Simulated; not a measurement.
## Mo3S4 under strain — coordination and ³³S quadrupole coupling

Cell: a COD entry, relaxed with PBE at fixed cell and then changed (z compressed by 3 %, ions relaxed).

```xyz
14
Lattice="4.6000 2.6558 3.5179 -4.6000 2.6558 3.5179 0.0000 -5.3116 3.5179" Properties=species:S:1:pos:R:3 pbc="T T T"
Mo   -0.8965   -1.2747    4.0847
Mo    1.5522   -0.1391    4.0847
Mo   -0.6557    1.4138    4.0847
Mo    0.8965    1.2747    6.4690
Mo   -1.5522    0.1391    6.4690
Mo    0.6557   -1.4138    6.4690
S     0.0000    0.0000    2.2194
S     0.0000    0.0000    8.3342
S     1.1473   -2.5376    4.4040
S     1.6240    2.2624    4.4040
S    -2.7713    0.2753    4.4040
S    -1.1473    2.5376    6.1496
S    -1.6240   -2.2624    6.1496
S     2.7713   -0.2753    6.1496
```

Atom numbers follow the list; atoms alike are taken as one site, whose name carries the number of the first.

Computed with an electronic-structure code: DFT, PBE, plane waves and PAW, scalar-relativistic, 420 eV cutoff, Γ-centred 6×6×6 k-points, Fermi–Dirac smearing 0.05 eV.

Q(³³S) = -69.40 mb.

Q: Order the S environments from the weakest to the strongest quadrupole coupling.
A. S9: 4 Mo at 2.39–2.45 Å
B. S7: 3 Mo at 2.43 Å

A: B (1.69 MHz, η = 0.00), A (7.14 MHz, η = 0.95).

An axis of threefold or higher order runs through S7, so V_zz lies along it and η is zero.

With no gap above 0.1 eV, as in a metal, the gradients can converge slowly in k. Without spin–orbit coupling (the program notes it for Mo) the gradients can shift by some per cent, and by up to a factor of two, as the program warns.

Run time: the run behind this (14 atoms in its input) took 55 s of wall time on 4 threads of Intel Xeon Platinum 8259CL (Skylake/Cascade Lake), with a peak memory of 1.3 GiB. Launch command: `dft run input.yaml --threads 4 --pin off --max-ram 8192MiB --backend cpu --events-out ev --progress --plain --runs-dir out`. The host was shared, and the program was a development build.
